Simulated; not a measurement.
Computed with DFT PBE, scalar-relativistic, plane waves, PAW. All cells share a 420 eV cutoff and Γ-centred k meshes spaced about 0.3 Å⁻¹ or finer (0.25 for metals, 2π included). No spin polarisation.

Temperature and zero-point effects are left out.

Two forms of Lu2NF3 were relaxed alike.

1.

Space group P2_1 (No. 4). a = 5.613 Å, b = 5.506 Å, c = 5.690 Å, α = 90.00°, β = 101.95°, γ = 90.00°
```csv
atom,site,symmetry,x,y,z
Lu,2a,1,0.5510,0.0177,0.6923
Lu,2a,1,0.9568,0.9608,0.2991
N,2a,1,0.2389,0.2366,0.4707
F,2a,1,0.4129,0.3491,0.9572
F,2a,1,0.1140,0.6935,0.0744
F,2a,1,0.2641,0.7423,0.5607
```

2.

Space group P2_1/m (No. 11). a = 5.981 Å, b = 3.827 Å, c = 7.052 Å, α = 90.00°, β = 96.74°, γ = 90.00°
```csv
atom,site,symmetry,x,y,z
Lu,2e,m,0.7505,0.2500,0.1373
Lu,2e,m,0.7166,0.7500,0.5609
N,2e,m,0.3586,0.7500,0.5878
F,2e,m,0.1352,0.2500,0.1181
F,2e,m,0.0609,0.2500,0.7087
F,2e,m,0.5275,0.7500,0.1080
```

**Question.** Which form is favoured at zero pressure, and by what margin per atom?

**Answer.** Cell 1 is lower, by 36 meV/atom. Cell 1 has space group P2_1 (No. 4), 14.3 Å³/atom and a gap of 2.47 eV on its mesh; cell 2 has space group P2_1/m (No. 11), 13.4 Å³/atom and a gap of 3.15 eV. Counting F or N atoms around Lu (for each partner element, those within 1.25 times its shortest distance or 1.15 times the sum of covalent radii, where it is the nearest in units of that sum or under 1.3; a plus sign parts groups by distance over the sum of covalent radii; a slash parts the counts of unlike sites), cell 1 has Lu 7 and cell 2 has Lu 5+2/7+2. The lower one is the more open, so pressure narrows the difference. In cell 1, around Lu on its first site lie 4 F at 2.17–2.30 Å, 2 N at 2.26–2.28 Å and 1 F at 2.59 Å; N has 4 Lu at 2.25–2.28 Å; F on its first site is surrounded by 1 Lu at 2.17 Å, 1 Lu at 2.36 Å and 1 Lu at 2.59 Å; 3 more sites not described. In cell 2, Lu on its first site is surrounded by 1 N at 2.12 Å, 6 F at 2.25–2.41 Å and 2 F at 2.77 Å; N is surrounded by 4 Lu at 2.12–2.20 Å, 4 F at 2.81–2.90 Å, 2 N at 2.92 Å and 1 F at 3.07 Å; around F on its first site lie 2 Lu at 2.32–2.33 Å, 8 F at 2.62–3.03 Å and 2 Lu at 2.77 Å; 3 more sites not described. Both come from trial cells of a structure search.

Kohn–Sham gaps at this level usually fall short of measured ones. Cells relaxed within their symmetry can be saddle points.

Of two of the runs behind this (PBE cell relaxation; inputs of 12 atoms), the shorter needed 78 s of wall time and the longer 4.6 min, on 1 to 4 threads of Intel Xeon Platinum 8488C (Sapphire Rapids). Launch command of the longer: `dft run input.yaml --threads 1 --pin off --max-ram 2560MiB --backend cpu --events-out ev --progress --plain --runs-dir out`. The hosts were shared with other jobs. The program was a development build.
